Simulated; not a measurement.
# CaF2 (Fm-3m) at 3 levels of theory

One geometry, relaxed with PBE; plane waves with PAW potentials, scalar-relativistic. No spin polarisation. Gaps are the least over mesh and band path; pressure is positive in compression, and isn't given for hybrids.

```cif
data_structure
_symmetry_space_group_name_H-M 'Fm-3m'
_symmetry_Int_Tables_number 225
_cell_length_a 5.5113
_cell_length_b 5.5113
_cell_length_c 5.5113
_cell_angle_alpha 90.000
_cell_angle_beta 90.000
_cell_angle_gamma 90.000
_cell_volume 167.41
loop_
_atom_site_label
_atom_site_type_symbol
_atom_site_symmetry_multiplicity
_atom_site_Wyckoff_symbol
_atom_site_fract_x
_atom_site_fract_y
_atom_site_fract_z
_atom_site_occupancy
Ca1 Ca 4 a 0.00000 0.00000 0.00000 1
F1 F 8 c 0.25000 0.25000 0.75000 1
```

```tsv
level	cutoff (eV)	k mesh	gap (eV)	pressure (GPa)
PBE	420	8×8×8	7.14	0.0
r2SCAN	500	8×8×8	7.80	-3.2
HSE06	420	6×6×6	9.20	-
```

The cell was relaxed from a distorted copy of a database structure.

Cost: 4 of the runs behind this (inputs of 3 atoms) took 4 s to 9.8 min of wall time each, on one thread of Intel Xeon at 2.5 GHz (Skylake/Cascade Lake). The hosts were shared, and the program was a development build.
